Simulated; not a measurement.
GaBi as a honeycomb monolayer at its r2SCAN geometry, run in a plane-wave code at 2 levels of theory. Spin-unpolarised throughout. Whether this structure exists isn't addressed.

The PBE0 input:
```yaml
crystal:
  lattice:
    - [4.4597053001, 0.0, 0.0]
    - [-2.22985265, 3.8622180833, 0.0]
    - [0.0, 0.0, 24.6]
  atoms:
    - { symbol: Ga, position: [0.3333333333, 0.6666666667, 0.3177487008] }
    - { symbol: Bi, position: [0.6666666667, 0.3333333333, 0.3489179659] }
  periodic: [true, true, false]
kpoints:
  mp_grid: { grid: [6, 6, 1] }
  band_path:
    path: [[0.0, 0.0, 0.0], [0.5, 0.0, 0.0], [0.3333333333, 0.3333333333, 0.0]]
    npoints: 1
hamiltonian:
  xc: pbe0
scf:
  occupations: { method: fixed }
  n_extra_bands: 4
output:
  forces: true
  stress: true
  eigenvalues: true
```

Main results, then, where recorded, the levels near the gap in eV from the Fermi energy (columns number the bands from 0), one row a point of the path (Γ, M, K):
```
Crystal: 2 atoms, lattice volume = 423.719 Å³
Symmetry: 6 space group operations
Space group: P3m1 (ITA 156)
```
```
Basis set: ecut = 420 eV, 8321 PW (Γ)
k-points: 7 of 36 (time reversal used)
SCF 1 stopped early in 6 iterations: F = -16178.870219 eV  dr2 = 9.56e-7
Exchange kernel: α = 0.2500, full range, Wigner–Seitz truncation, v(0) = 21187.1848 eV·Å³, q-mesh 6×6×1
SCF 2 stopped early in 8 iterations: F = -16179.976943 eV  dr2 = 4.40e-6
hybrid outer 1: dexx = +1.810e-2 eV, tail = 5.04e-5 eV
SCF 3 converged in 6 iterations: F = -16179.976733 eV  dr2 = 2.35e-10
hybrid outer 2: dexx = +1.728e-6 eV, tail = 2.66e-8 eV, Δε = 2.99e-3 eV, ΔF = 2.86e-3 eV/Å
Free energy (F): -16179.976733 eV
Fermi energy:    -5.127683 eV
--- Forces (eV/Å), atoms counted from 1 ---
  atom   1  Ga      0.00000      0.00000    -0.01594
  atom   2  Bi      0.00000      0.00000      0.01620
--- 2D stress c σ (N/m, compression-positive) ---
       -0.040007       0.000000       0.000000
        0.000000      -0.040007       0.000000
        0.000000       0.000000       0.000000
  P = ½ c Tr σ = -0.0400 N/m
```
```tsv
band_9	band_10	band_11	band_12	band_13	band_14	band_15	band_16
-17.511	-12.235	-3.457	0.000	0.000	1.224	3.765	5.143
-17.494	-11.060	-6.493	-1.503	-0.888	2.106	3.222	6.372
-17.487	-10.861	-6.572	-3.119	-0.204	2.080	5.617	6.897
```

With PBE0 the gap is 1.22 eV and direct, at Γ.

Question: Another run on the same cell gave
```
Basis set: ecut = 420 eV, 8321 PW (Γ)
k-points: 7 of 36 (time reversal used)
SCF 1 converged in 8 iterations: F = -15999.320709 eV  dr2 = 6.48e-8
SCF 2 stopped early in 8 iterations: F = -16004.701518 eV  dr2 = 3.79e-5
hybrid outer 1: dexx = +1.008e0 eV, tail = 8.22e-3 eV
SCF 3 stopped early in 6 iterations: F = -16004.689604 eV  dr2 = 7.49e-7
hybrid outer 2: dexx = +1.465e-3 eV, tail = 8.20e-5 eV, Δε = 4.94e-2 eV, ΔF = 5.73e-2 eV/Å
SCF 4 converged in 8 iterations: F = -16004.689525 eV  dr2 = 8.25e-11
hybrid outer 3: dexx = +1.428e-5 eV, tail = 5.78e-7 eV, Δε = 3.45e-3 eV, ΔF = 8.36e-3 eV/Å
SCF 5 converged in 6 iterations: F = -16004.689524 eV  dr2 = 3.29e-11
hybrid outer 4: dexx = +2.666e-7 eV, tail = 1.08e-8 eV, Δε = 4.45e-4 eV, ΔF = 3.01e-3 eV/Å
SCF 6 converged in 3 iterations: F = -16004.689524 eV  dr2 = 8.80e-11
hybrid outer 5: dexx = +3.540e-9 eV, tail = 3.77e-10 eV, Δε = 3.73e-5 eV, ΔF = 7.83e-4 eV/Å
Free energy (F): -16004.689524 eV
Fermi energy:    -6.351536 eV
--- Forces (eV/Å), atoms counted from 1 ---
  atom   1  Ga      0.00000      0.00000      0.14022
  atom   2  Bi      0.00000      0.00000    -0.14023
--- 2D stress c σ (N/m, compression-positive) ---
        0.505152       0.000000       0.000000
        0.000000       0.505152       0.000000
        0.000000       0.000000       0.000000
  P = ½ c Tr σ = 0.5052 N/m
```
```tsv
band_9	band_10	band_11	band_12	band_13	band_14	band_15	band_16
-25.939	-15.138	-3.933	0.000	0.000	5.369	6.192	6.918
-25.920	-13.470	-7.964	-1.853	-0.893	5.831	7.225	8.746
-25.907	-13.171	-8.061	-3.833	-0.186	5.957	9.044	9.589
```
Which level of theory gave it?

Answer: It is Hartree-Fock, judged by the exchange loop and the size of the gap (a near hybrid could fit too), on 6×6×1; the blocks that differ from the first input, but for the band path:
```yaml
hamiltonian:
  xc: hf
```
Hartree-Fock gives a direct gap of 5.37 eV at Γ. The mean in-plane stress at these positions is +0.5 N/m, compression counted positive. (The program warns that its thresholds are loose for a hybrid's stress.)

Totals of different functionals can't be compared.

Spin-orbit coupling is left out; in compounds of Pb, Bi, Tl or Hg it can lower a gap by up to about 1 eV, split its edges or invert the bands.

The meshes of the hybrids are coarse, so their gaps aren't converged to the digits shown.

Timing: 5 timed runs behind this (inputs of 2 atoms) needed 6.1 to 52 s of wall time each (median 9 s), on 2 threads of AMD EPYC 7R13 (Zen 3), plus one NVIDIA H100 GPU for 4 of the runs. Of these: PBE band structure, 6.1 s on 2 threads; r2SCAN relaxation, 8 s on one NVIDIA H100 GPU, with 2 threads; PBE relaxation, 9 s on one NVIDIA H100 GPU, with 2 threads; PBE0 single point, 46 s on one NVIDIA H100 GPU, with 2 threads. The times give a sense of scale, and aren't a controlled comparison. The hosts were shared with other jobs. The program was a development build.
